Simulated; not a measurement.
## ZrO$_{2}$: frozen-core PAW against all-electron methods

```
Zr O
1.0
     3.27696    0.00000    0.00000
    -1.63848    2.83793    0.00000
     0.00000    0.00000    5.59774
Zr O
1 2
Direct
  0.00000 0.00000 0.00000
  0.33333 0.66667 0.17219
  0.66667 0.33333 0.82781
```

Atom numbers follow the list: Zr1, O2, O3.

The structure comes from a relaxation in the same program, started in the CdI2 type, and has space group P-3m1. Whether it is a known phase or the ground state wasn't checked.

All numbers are computed: DFT, PBE, PAW with the program's default frozen-core files, scalar-relativistic; DFT, PBE, all-electron PAW with datasets made for the crystal, scalar-relativistic; DFT, PBE, all-electron LAPW, scalar-relativistic.

For PAW: a Γ-centred 13×13×7 k mesh, Fermi–Dirac smearing of 0.05 eV, cutoff 420 eV, no spin polarisation. The crystal-made all-electron datasets (AE datasets) take a cutoff of 360 eV at this cell. LAPW targets a basis error of 1 meV/atom. The runs share mesh, smearing and spin set-up. Plane-wave (PAW) pressures include the program's estimate of the Pulay term.

Stress and pressure are positive in compression.

Spin–orbit coupling is left out, which moves gradients at and beside heavy atoms by some per cent and at worst by a factor of two.

Levels count from the top of the valence band.

```
                             quantity     PAW  AE datasets    LAPW
                       pressure (GPa)    0.00         0.00    0.00
                        band gap (eV)   4.298        4.300   4.299
       highest filled level at H (eV)  -0.570       -0.569  -0.569
         lowest empty level at H (eV)   4.492        4.494   4.494
       highest filled level at Γ (eV)  -0.257       -0.256  -0.256
         lowest empty level at Γ (eV)   4.445        4.445   4.445
       highest filled level at L (eV)  -0.322       -0.322  -0.322
         lowest empty level at L (eV)   4.549        4.548   4.548
field gradient Vzz at Zr1 (10²¹ V/m²)   14.52        14.56       –
 field gradient Vzz at O2 (10²¹ V/m²)    0.09         0.12       –
```

Cost: 3 timed runs behind this (inputs of 3 atoms) needed 29 to 85 s of wall time each, on one thread of Arm Neoverse V1. Launch command: `dft run input.yaml --threads 1 --pin off --max-ram 3072MiB --backend cpu --events-out ev --progress --plain --runs-dir out`. The hosts were shared, and the program was a development build.
